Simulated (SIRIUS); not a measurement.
Runs of SIRIUS 7.12.0 on CuO. Symmetry: Pm-3m, No. 221, cubic system. Conventional cell: a = 2.553 Å, b = 2.553 Å, c = 2.553 Å, α = 90.00°, β = 90.00°, γ = 90.00°. Cu (site symmetry m-3m) has 8 O at 2.21 Å as nearest neighbours. Around O (site symmetry m-3m) lie 8 Cu at 2.21 Å. Measurements of this composition are mostly on another form, of space group No. 15.

| task | level | cell | k mesh | optimizer | fmax | max steps | target pressure | mesh quality | gap on the mesh (eV) | pressure (GPa) | relaxed volume (Å³/atom) |
| --- | --- | --- | --- | --- | --- | --- | --- | --- | --- | --- | --- |
| relaxation of cell and atoms | PBE+D4 | relaxed | 5 × 5 × 5 | BFGS | 0.02 eV/Å | 30 | 0 GPa | coarse | none | 0.1 | 8.92 |
| single point | PBE | atoms moved at random, drawn with an rms of 0.05 Å | 10 × 10 × 10 | - | - | - | - | not flagged | none | 21.1 | - |
| relaxation of cell and atoms | PBE+D3 | relaxed | 5 × 5 × 5 | BFGS | 0.02 eV/Å | 30 | 0 GPa | coarse | none | 0.1 | 8.92 |
| relaxation of cell and atoms | PBE+D3(BJ) | relaxed | 5 × 5 × 5 | BFGS | 0.02 eV/Å | 30 | 0 GPa | coarse | none | 0.0 | (a) |
| relaxation of cell and atoms | PBE | relaxed | 5 × 5 × 5 | BFGS | 0.02 eV/Å | 30 | 0 GPa | coarse | none | 0.1 | 9.14 |

Alike in all rows: potentials or basis PseudoDojo 0.4.1 PBE standard (scalar relativistic); no spin polarisation; cutoff (eV) 1254; smearing fermi-dirac 0.05 eV.

Fill in the values left out.

(a) 8.86.

Caveats: some runs use coarse meshes; an odd number of electrons without spin polarisation forces a metal; a magnetic or distorted state may lie lower; the run has no spin polarisation; semilocal functionals often make such compounds metallic where correlation or magnetic order opens a gap, which also shifts bond lengths; pairwise dispersion overbinds metals, which lowers pressure and volume (some runs).

A gap of «none» marks a metal or a gap under the smearing width.

The runs were made with more than one version of the program.

Wall time of the runs with 2 atoms in the input: PBE+D3 cell relaxation, 28 s; PBE+D3(BJ) cell relaxation, 28 s; PBE cell relaxation, 29 s; PBE+D4 cell relaxation, 38 s; PBE single point, 4.3 min. They ran on one thread of AMD EPYC 7B13 (Zen 3) or Arm Neoverse V2. Each time covers all that its run computed. The hosts were shared, so the times are rough.
